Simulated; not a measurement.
The calculation used DFT PBE, scalar-relativistic, plane waves, PAW. Cutoff 420 eV, Γ-centred meshes of about 0.25 Å⁻¹ or finer for metals and 0.3 Å⁻¹ for insulators (2π included), Gaussian smearing. No spin polarisation.

Relaxed structures of Si₄Cl, with energies over the first row. Coordination counts Si atoms around Cl (those within 1.25 times the shortest such distance or 1.15 times the sum of covalent radii, 1.27 where that leaves under three; the shortest distance is added where it exceeds 1.18 times the sum of covalent radii).

```
#   form                     sites  V (Å³/atom)  coordination  ΔE (meV/atom)
1   R-3m  Si 6c, 6c, 6c, 6c; Cl 6c         23.4          Cl 1              0
2  P-3m1  Si 2d, 2d, 2d, 2c; Cl 2d         23.4          Cl 1              0
```

A further structure, relaxed alike:

Space group I4/mmm (No. 139). a = 4.409 Å, b = 4.409 Å, c = 9.212 Å, α = 90.00°, β = 90.00°, γ = 90.00°
| atom | site | symmetry | x | y | z |
| --- | --- | --- | --- | --- | --- |
| Si | 4d | -4m2 | 0.5000 | 0.0000 | 0.2500 |
| Si | 4e | 4mm | 0.0000 | 0.0000 | 0.3724 |
| Cl | 2a | 4/mmm | 0.0000 | 0.0000 | 0.0000 |

Q: Place it among the others.

A: It is the highest, 377 meV/atom above row 1, with space group I4/mmm (No. 139) and 17.9 Å³/atom. Counting Si atoms around Cl, this cell has Cl 18 from 3.2 Å and row 1 has Cl 1. This cell holds Si–Si bonds in all directions (shortest 2.35 Å); row 1 holds Si–Si nets (shortest 2.37 Å). Around Si on a site of symmetry -4m2 lie 4 Si at 2.48 Å, 4 Si at 3.12 Å and 4 Cl at 3.19 Å; around Si on a site of symmetry 4mm lie 5 Si at 2.35–2.48 Å and 5 Cl at 3.33–3.43 Å; Cl has 18 Si at 3.19–3.43 Å (long against covalent radii, as for large ions).

No dispersion correction is applied, so the spacing and binding between layers, chains or molecules are poorly described (R-3m, P-3m1), and this can change margins and order among such cells. With atoms moved at random, row 1 and row 2 came back. The further cell had no clear such test and can be a saddle point.

Run times: 3 of the runs behind this (PBE cell relaxation; inputs of 5 to 10 atoms) took 19 s to 5.3 min of wall time each, on one thread of Intel Xeon 6975P-C (Granite Rapids). Launch command: `dft run input.yaml --threads 1 --pin off --max-ram 2560MiB --backend cpu --events-out ev --progress --plain --runs-dir out`. The hosts were shared, so the times are rough. The program was a development build.
